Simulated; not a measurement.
The elements of this relaxed trial crystal are hidden behind letters.

```
lattice vectors (Å)
   4.2545    0.0000    0.0000
   0.0000    4.2545    0.0000
   0.0000    0.0000    4.2545
fractional positions
X 0.0000 0.0000 0.0000
X 0.5000 0.0000 0.5000
X 0.0000 0.5000 0.5000
X 0.5000 0.5000 0.0000
Z 0.0000 0.5000 0.0000
Z 0.5000 0.0000 0.0000
Z 0.0000 0.0000 0.5000
Q 0.5000 0.5000 0.5000
```

Theory: DFT PBE, scalar-relativistic, plane waves, PAW. Settings of the last relaxation (8-atom cell): 420 eV, 10×10×10 k points, Gaussian smearing of 0.10 eV, no spin polarisation.

```
Space group                                 : Pm-3m (No. 221)
Conventional cell                           : a = 4.254 Å
Volume per atom                             : 9.63 Å³
Density                                     : 5.38 g/cm³
Energy over the elements                    : −1.87 eV/atom
Gap on the 10×10×10 mesh of the 8-atom cell : 0 eV (a metal)
```

Energies are uncorrected and count from the elements' standard states at the same level.

Question: X is a d-block element of period 4, Z is a p-block element of period 2 and Q is a p-block element of period 2. Which elements are they?

Answer: X = Ti, Z = N, Q = O, so the formula is Ti4N3O. Density times volume gives a mean mass of 5.38 × 9.63/1.6605 = 31.2 u per atom, and this set has 31.2 u. Around Ti on a site of symmetry m-3m lie 6 N at 2.13 Å; N has 6 Ti at 2.13 Å; O is surrounded by 6 Ti at 2.13 Å; 1 more site not described. Other sets within the hints have nearly the same mass, so mass alone doesn't settle it; this one was computed.

Symmetry constrained the relaxation, so the result can be a saddle point.

Wall time of the runs with 8 atoms in the input, where recorded: PBE single point, 29 s; PBE cell relaxation (2 runs), 71 s to 3.1 min each. They ran on one thread of Intel Xeon at 2.7 GHz. Launch command: `dft run input.yaml --threads 1 --pin off --max-ram 2560MiB --backend cpu --events-out ev --progress --plain --runs-dir out`. This isn't a like-for-like benchmark. The hosts were shared, so the times are rough. The program was a development build.
